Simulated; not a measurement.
NiAs-type BiW

Method: PBE, scalar-relativistic; no spin polarisation; PAW, 420 eV, Γ-centred 10×10×6 mesh, 0.05 eV Gaussian smearing; PAW files: the program's generated set soft_2.

```yaml
crystal:
  lattice:
    - [4.62621, 0.00000, 0.00000]
    - [-2.31310, 4.00641, 0.00000]
    - [0.00000, 0.00000, 5.15283]
  atoms:
    - { symbol: W, position: [0.00000, 0.00000, 0.00000] }
    - { symbol: W, position: [0.00000, 0.00000, 0.50000] }
    - { symbol: Bi, position: [0.33333, 0.66667, 0.25000] }
    - { symbol: Bi, position: [0.66667, 0.33333, 0.75000] }
```

The start was a prototype's sites filled with these elements, not a measured cell.

The cell has space group P6_3/mmc (read at 0.01 Å). In it the stress is 0.01, 0.01, -0.01, 0.00, 0.00, 0.00 GPa and the largest force component 0.000 eV/Å. Each change below starts from this cell, without further relaxation. Stress is in GPa, positive in compression, in the order xx, yy, zz, yz, xz, xy; energies are counted from the cell above and are free energies with the smearing's entropy, which match forces and stress in a metal.

**Question.** What happens when atom 3 (Bi) is moved by 0.08 Å along x?

**Answer.** The energy changes by 25.0 meV per cell, and the force on it along the shift is -0.632 eV/Å (−F/u = 7.91 eV/Å²). Stress: 0.25, 0.08, 0.11, 0.00, 0.00, 1.11.
```
atom  Fx (eV/Å)      Fy      Fz
  W1      0.276   0.026  -0.018
  W2      0.276   0.026   0.018
 Bi3     -0.632  -0.049   0.000
 Bi4      0.080  -0.002   0.000
```
In a harmonic crystal the energy would rise by −½F·u = ½ × 7.91 × 0.08² eV = 25.3 meV, which matches.

**Question.** One atom was moved along a Cartesian axis, and these forces appeared. Which atom, and about how far?
```tsv
atom	Fx (eV/Å)	Fy	Fz
W1	0.000	-0.745	-0.021
W2	0.000	-0.097	0.008
Bi3	0.000	0.462	0.047
Bi4	0.000	0.380	-0.034
```

**Answer.** Atom 1 (W) is moved by 0.12 Å along y; the energy changes by 37.9 meV per cell.

**Question.** A single strain component, atoms carried along, gave the stress 1.90, 1.90, 5.69, 0.00, 0.00, 0.00. Which component, and about how large?

**Answer.** An engineering strain of -2 % in zz; the energy changes by 32.8 meV per cell.

**Question.** A single strain component, atoms carried along, gave the stress 1.70, 0.57, 0.89, 0.00, 0.00, 0.00. Which component, and about how large?

**Answer.** An engineering strain of -1 % in xx; the energy changes by 5.0 meV per cell.

**Question.** All atoms and the cell are disturbed at random:
```xyz
4
Lattice="4.5631 0.0024 0.0381 -2.2795 4.0047 -0.0227 0.0425 -0.0047 5.2332" Properties=species:S:1:pos:R:3 pbc="T T T"
W     0.0364   -0.0152   -0.0215
W    -0.0703   -0.0251    2.6680
Bi    0.0898    2.7384    1.3127
Bi    2.2915    1.3020    3.9061
```
Give the energy change, the stress and the forces.

**Answer.** 153.5 meV per cell; stress 3.76, -0.86, -2.38, 0.38, -1.53, 1.42 GPa.
```
atom  Fx (eV/Å)      Fy      Fz
  W1     -0.083   0.234   0.110
  W2      1.069   0.210  -0.125
 Bi3     -0.964  -0.805  -0.193
 Bi4     -0.021   0.361   0.208
```

**Question.** All atoms and the cell are disturbed at random:
```
CELL_PARAMETERS angstrom
4.55284 -0.02823 -0.02007
-2.30087 4.03034 0.00291
-0.02235 -0.00916 5.12943
ATOMIC_POSITIONS crystal
W 0.01790 0.01502 0.01384
W 0.97437 0.00896 0.51226
Bi 0.32941 0.65185 0.25070
Bi 0.67831 0.32417 0.72320
```
Give the energy change, the stress and the forces.

**Answer.** 310.4 meV per cell; stress 5.62, 3.59, 2.43, 1.73, -0.64, -1.59 GPa.
| atom | Fx (eV/Å) | Fy | Fz |
| --- | --- | --- | --- |
| W1 | -0.070 | -0.724 | -0.219 |
| W2 | 1.853 | -0.890 | -0.320 |
| Bi3 | -0.307 | 0.663 | -0.432 |
| Bi4 | -1.476 | 0.951 | 0.971 |

Spin–orbit coupling, which matters for such heavy elements, is left out.

Time and hardware: 7 timed runs behind this (PBE single point; inputs of 4 atoms) took 5.4 to 44 s of wall time each (median 35 s), on 2 threads of Arm Neoverse V2. Launch command: `dft run input.yaml --threads 2 --pin off --max-ram 2662MiB --backend cpu --events-out ev --progress --plain --runs-dir out`. The hosts were shared, so the times are rough. The program was a development build.
